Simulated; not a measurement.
Computed with DFT PBE, scalar-relativistic, plane waves, PAW. Settings: cutoff 420 eV, Γ-centred meshes spaced at most about 0.3 Å⁻¹, and about 0.25 Å⁻¹ or finer for metals (2π included), Gaussian smearing. No spin polarisation.

Each guess is relaxed in cell and atoms at zero pressure, on a coarse mesh first where it starts far from rest and then on a converged one. The steps can't lower the symmetry of the start, but it can rise. Energies are static (0 K, no zero-point motion).

Two unrelaxed guesses for ZrTi₃C₂:

Guess 1.

```yaml
crystal:
  lattice:
    - [4.24428, 0.00000, 0.00000]
    - [0.00000, 4.24428, 0.00000]
    - [0.00000, 0.00000, 5.82496]
  atoms:
    - { symbol: Zr, position: [0.00000, 0.00000, 0.55573] }
    - { symbol: Ti, position: [0.00000, 0.50000, 0.95357] }
    - { symbol: Ti, position: [0.50000, 0.00000, 0.95357] }
    - { symbol: Ti, position: [0.50000, 0.50000, 0.16539] }
    - { symbol: C, position: [0.00000, 0.00000, 0.94199] }
    - { symbol: C, position: [0.50000, 0.50000, 0.45011] }
```

Guess 2.

```yaml
crystal:
  lattice:
    - [4.21181, 0.00000, 0.00000]
    - [0.00000, 4.21181, 0.00000]
    - [0.00000, 0.00000, 5.34202]
  atoms:
    - { symbol: Zr, position: [0.50000, 0.50000, 0.00000] }
    - { symbol: Ti, position: [0.00000, 0.50000, 0.50000] }
    - { symbol: Ti, position: [0.50000, 0.00000, 0.50000] }
    - { symbol: Ti, position: [0.00000, 0.00000, 0.00000] }
    - { symbol: C, position: [0.00000, 0.00000, 0.66418] }
    - { symbol: C, position: [0.00000, 0.00000, 0.33582] }
```

Problem. Where do they end, and which end is lower?

Solution. Guess 1 ends lower, by 0.35 eV/atom. Guess 1: P4mm at 17.5 Å³/atom → P4/mmm at 13.9 Å³/atom; Guess 2: P4/mmm at 15.8 Å³/atom → P4/mmm at 15.2 Å³/atom. Counting C atoms around Ti and Zr (those within 1.25 times the shortest such distance or 1.15 times the sum of covalent radii, 1.27 where that leaves under three; the shortest distance is added where it exceeds 1.18 times the sum of covalent radii; a slash parts the counts of unlike sites), the end of guess 1 has Zr 2, Ti 2/4 and the end of guess 2 has Zr 8 from 3.5 Å, Ti 2/4. The end of guess 2 holds C–C pairs (shortest 1.37 Å); in the end of guess 1 the shortest C–C distance is 3.06 Å. End of guess 1. Conventional cell: a = 4.322 Å, c = 4.464 Å. Zr is surrounded by 2 C at 2.23 Å and 12 Ti at 3.06–3.11 Å; around Ti on a site of symmetry mmm lie 4 C at 2.16 Å, 8 Ti at 3.06–3.11 Å and 4 Zr at 3.11 Å; around C on its first site lie 4 Ti at 2.16 Å and 2 Zr at 2.23 Å; 2 more sites not described. End of guess 2. Conventional cell: a = 4.149 Å, c = 5.288 Å. Zr is surrounded by 4 Ti at 2.93 Å and 8 Ti at 3.36 Å; Ti on a site of symmetry mmm has 4 C at 2.18 Å, 4 Ti at 2.93 Å, 4 Ti at 3.36 Å and 4 Zr at 3.36 Å; around C lie 1 C at 1.37 Å, 1 Ti at 1.96 Å and 4 Ti at 2.18 Å; 1 more site not described.

Ends held by symmetry can be saddle points.
